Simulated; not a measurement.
# ScTl3SbBr3: a first pass over candidate cells

Theory: DFT PBE, scalar-relativistic, plane waves, PAW. Each cell gets a short relaxation within its symmetry: 420 eV, a coarse mesh through Γ, smearing of 0.15 eV, at most 16 steps to 0.08 eV/Å and 0.8 GPa. No spin polarisation. Energies are free energies per atom, good to about 0.1 eV/atom between metallic cells, end volumes are rough, and groups of ends are read at 0.1 Å.

The candidates are structure types from databases with the species swapped and random cells on Wyckoff sites, with guessed sizes.

| # | made from | sites | V start (Å³/atom) |
| --- | --- | --- | --- |
| 1 | random sites (P-6m2) | Sc 1a; Tl 3k; Sb 1e; Br 2h, 1d | 36.4 |
| 2 | random sites (Cmmm) | Sc 2d; Tl 4j, 2b; Sb 2a; Br 2c, 4e | 37.0 |
| 3 | random sites (P4/mmm) | Sc 1a; Tl 2f, 1d; Sb 1b; Br 2e, 1c | 36.0 |
| 4 | LiNi3O3F cell (P4/mmm) | Sc 1b; Tl 2h, 1a; Sb 1d; Br 2g, 1c | 29.0 |
| 5 | random sites (Pm-3m) | Sc 1b; Tl 3d; Sb 1a; Br 3c | 37.0 |
| 6 | random sites (P4/mmm) | Sc 1d; Tl 1a, 2e; Sb 1c; Br 2g, 1b | 35.4 |
| 7 | random sites (P4/mmm) | Sc 1c; Tl 2f, 1b; Sb 1a; Br 2h, 1d | 36.7 |
| 8 | random sites (P6mm) | Sc 1a; Tl 3c; Sb 1a; Br 3c | 34.9 |
| 9 | random sites (Pmmm) | Sc 1d; Tl 2t, 1c; Sb 1g; Br 2m, 1h | 36.0 |
| 10 | random sites (P-6m2) | Sc 1a; Tl 3j; Sb 1f; Br 2g, 1c | 35.0 |
| 11 | random sites (R-3m) | Sc 3a; Tl 9d; Sb 3b; Br 9e | 33.1 |
| 12 | random sites (Pm-3m) | Sc 1a; Tl 3d; Sb 1b; Br 3c | 34.3 |
| 13 | random sites (P4mm) | Sc 1a; Tl 1a, 2c; Sb 1b; Br 2c, 1a | 38.1 |
| 14 | random sites (P-62m) | Sc 1b; Tl 3g; Sb 1a; Br 3f | 36.4 |
| 15 | random sites (Cmmm) | Sc 2d; Tl 4g, 2a; Sb 2b; Br 4i, 2c | 37.6 |
| 16 | Li3CuOF3 cell (P4/mmm) | Sc 1c; Tl 2h, 1b; Sb 1a; Br 2g, 1d | 25.1 |
| 17 | random sites (Cmmm) | Sc 2c; Tl 4e, 2d; Sb 2b; Br 4j, 2a | 34.3 |
| 18 | random sites (R-3m) | Sc 3b; Tl 9e; Sb 3a; Br 9d | 35.7 |
| 19 | random sites (P3m1) | Sc 1a; Tl 3d; Sb 1c; Br 1b, 1b, 1c | 30.4 |
| 20 | random sites (P-6m2) | Sc 1a; Tl 2h, 1f; Sb 1b; Br 1c, 1d, 1e | 32.1 |
| 21 | random sites (P-6m2) | Sc 1b; Tl 3j; Sb 1e; Br 2h, 1a | 37.3 |
| 22 | random sites (P6/mmm) | Sc 1a; Tl 3f; Sb 1b; Br 3g | 30.9 |
| 23 | random sites (P4/mmm) | Sc 1c; Tl 2e, 1b; Sb 1a; Br 2h, 1d | 36.3 |
| 24 | Li3CuOF3 cell (P4/mmm) | Sc 1a; Tl 2g, 1d; Sb 1c; Br 2h, 1b | 25.1 |
| 25 | Cu3TeS3Cl cell (R3m) | Sc 3a; Tl 9b; Sb 3a; Br 9b | 29.3 |
| 26 | random sites (Pm-3m) | Sc 1b; Tl 3c; Sb 1a; Br 3d | 36.1 |
| 27 | Li3CuOF3 cell (P4/mmm) | Sc 1a; Tl 2h, 1b; Sb 1c; Br 2g, 1d | 25.1 |

**Question.** Rank the ends, and say which starts fall together.

**Answer.** The lowest end has space group P4/mmm (No. 123) and 36.8 Å³/atom; candidates 4 and 27 both fall into it. The lowest start before relaxing, candidate 4, is one of them.

| # | E start (eV/atom) | E end (eV/atom) | end group | V end (Å³/atom) | finished | same end as |
| --- | --- | --- | --- | --- | --- | --- |
| 27 | 0.57 | 0.00 | P4/mmm | 36.8 | yes | - |
| 4 | 0.16 | 0.00 | P4/mmm | 37.1 | yes | 27 |
| 24 | 0.65 | 0.17 | P4/mmm | 35.2 | yes | - |
| 16 | 0.64 | 0.17 | P4/mmm | 35.0 | yes | 24 |
| 17 | 1.05 | 0.22 | Cmmm | 32.5 | yes | - |
| 25 | 1.60 | 0.30 | R3m | 41.9 | stopped early | - |
| 13 | 1.92 | 0.34 | P4mm | 46.4 | yes | - |
| 8 | 1.86 | 0.40 | P6mm | 30.8 | yes | - |
| 5 | 0.47 | 0.46 | Pm-3m | 35.2 | yes | - |
| 14 | 0.97 | 0.47 | P-62m | 31.1 | yes | - |
| 7 | 2.71 | 0.48 | P4/mmm | 54.6 | yes | - |
| 3 | 0.55 | 0.48 | P4/mmm | 34.7 | yes | - |
| 2 | 0.62 | 0.50 | Cmmm | 32.0 | yes | - |
| 11 | 0.62 | 0.58 | R-3m | 29.0 | yes | - |
| 18 | 0.78 | 0.58 | R-3m | 29.1 | yes | 11 |
| 19 | 3.65 | 0.67 | P3m1 | 35.8 | stopped early | - |
| 23 | 1.28 | 0.67 | P4/mmm | 55.8 | yes | - |
| 20 | 1.81 | 0.69 | P-6m2 | 41.0 | yes | - |
| 12 | 0.70 | 0.70 | Pm-3m | 34.3 | yes | - |
| 26 | 0.70 | 0.70 | Pm-3m | 34.5 | yes | 12 |
| 22 | 1.12 | 0.70 | P6/mmm | 30.6 | yes | - |
| 9 | 1.43 | 0.75 | Pmmm | 40.6 | yes | - |
| 10 | 3.33 | 0.77 | P-6m2 | 58.0 | yes | - |
| 15 | 1.67 | 0.89 | Cmmm | 54.7 | yes | - |
| 1 | 1.03 | 0.98 | P-6m2 | 37.4 | yes | - |
| 21 | 2.17 | 1.16 | P-6m2 | 75.2 | yes | - |
| 6 | 1.89 | 1.21 | P4/mmm | 58.4 | yes | - |

Energies count from the lowest end; groups are read at 0.1 Å. Cells stopped early, at the step cap or the time limit, are upper bounds. Ends are matched loosely, so a merged end can be a slightly distorted copy, and ends listed apart can be strained forms of one structure.

No dispersion correction is applied, so the spacing and binding between layers, chains or molecules are poorly described (P4/mmm at 36.8 Å³/atom, P4mm), and this can change margins and order among such cells. These runs have no spin–orbit coupling, which can matter for Sb and Tl. The runs shown took about 26 CPU minutes on Arm Neoverse V1, a shared host. Some types were kept out of the candidates beforehand, so the set may lack a known form.
